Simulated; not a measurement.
## HfSnO₄ (cubic fluorite sites, P4/mmm): zone-centre phonons and dielectric response

Perturbation theory with PBEsol in a plane-wave code on the PBEsol cell, ground state and force constants on a 6×6×4 mesh. All values are calculated for a non-magnetic cell, which may be hypothetical.

Space group P4/mmm (No. 123), tetragonal; a = 3.584 Å, c = 5.069 Å in the conventional setting, 10.85 Å³ an atom. Around Hf lie 8 O at 2.19 Å; around O lie 2 Hf at 2.19 Å and 2 Sn at 2.20 Å; around Sn lie 8 O at 2.20 Å.

```cif
data_structure
_symmetry_space_group_name_H-M 'P4/mmm'
_symmetry_Int_Tables_number 123
_cell_length_a 3.5842
_cell_length_b 3.5842
_cell_length_c 5.0693
_cell_angle_alpha 90.000
_cell_angle_beta 90.000
_cell_angle_gamma 90.000
_cell_volume 65.12
loop_
_atom_site_label
_atom_site_type_symbol
_atom_site_symmetry_multiplicity
_atom_site_Wyckoff_symbol
_atom_site_fract_x
_atom_site_fract_y
_atom_site_fract_z
_atom_site_occupancy
Hf1 Hf 1 a 0.00000 0.00000 0.00000 1
O1 O 4 i 0.00000 0.50000 0.75088 1
Sn1 Sn 1 d 0.50000 0.50000 0.50000 1
```

Optical modes without the longitudinal term (negative means imaginary):
```json
{"ω (cm⁻¹)": "-360", "degeneracy": "1", "IR intensity, summed over the level ((D/Å)²/amu)": "0.00"}
{"ω (cm⁻¹)": "123", "degeneracy": "2", "IR intensity, summed over the level ((D/Å)²/amu)": "2.16"}
{"ω (cm⁻¹)": "131", "degeneracy": "2", "IR intensity, summed over the level ((D/Å)²/amu)": "0.00"}
{"ω (cm⁻¹)": "252", "degeneracy": "1", "IR intensity, summed over the level ((D/Å)²/amu)": "35.93"}
{"ω (cm⁻¹)": "265", "degeneracy": "2", "IR intensity, summed over the level ((D/Å)²/amu)": "89.29"}
{"ω (cm⁻¹)": "280", "degeneracy": "1", "IR intensity, summed over the level ((D/Å)²/amu)": "12.51"}
{"ω (cm⁻¹)": "510", "degeneracy": "1", "IR intensity, summed over the level ((D/Å)²/amu)": "0.00"}
{"ω (cm⁻¹)": "524", "degeneracy": "2", "IR intensity, summed over the level ((D/Å)²/amu)": "0.00"}
{"ω (cm⁻¹)": "543", "degeneracy": "2", "IR intensity, summed over the level ((D/Å)²/amu)": "0.20"}
{"ω (cm⁻¹)": "656", "degeneracy": "1", "IR intensity, summed over the level ((D/Å)²/amu)": "0.00"}
```

One optical level at Γ is imaginary (360i cm⁻¹, printed negative), so this structure is unstable at this level. By the program's warning the force constants, and with them frequencies and ε⁰, aren't converged on this mesh. Of the real levels 5 are infrared active, the strongest at 265 cm⁻¹.

ε∞: 5.53 along x and y, 5.99 along z. Born charges, averaged over directions: Hf +5.63, O -2.57, Sn +4.66 e. The program notes that the ground state's band table doesn't vouch for all the bands that the response reads.

For comparison, on the r2SCAN cell the mean ε∞ is 4.98 with r2SCAN (ground state on 6×6×4; least gap 1.44 eV).

Spin-orbit coupling is left out, which matters wherever the heavy atoms make up the band edges.

Time and hardware: 7 timed runs behind this needed 5.1 to 74 s of wall time each (median 22 s), on 2 threads of AMD EPYC 7R13 (Zen 3), plus one NVIDIA H100 GPU for 2 of the runs. For example: PBE band structure (6 atoms), 5.1 s on 2 threads; r2SCAN single point (6 atoms), 10 s on 2 threads; PBEsol relaxation (6 atoms), 12 s on 2 threads; r2SCAN relaxation (6 atoms), 22 s on 2 threads; PBE relaxation (6 atoms), 29 s on 2 threads; PBEsol phonon run, 54 s on one NVIDIA H100 GPU, with 2 threads. Each time covers all that its run computed. The hosts were shared with other jobs. The program was a development build.
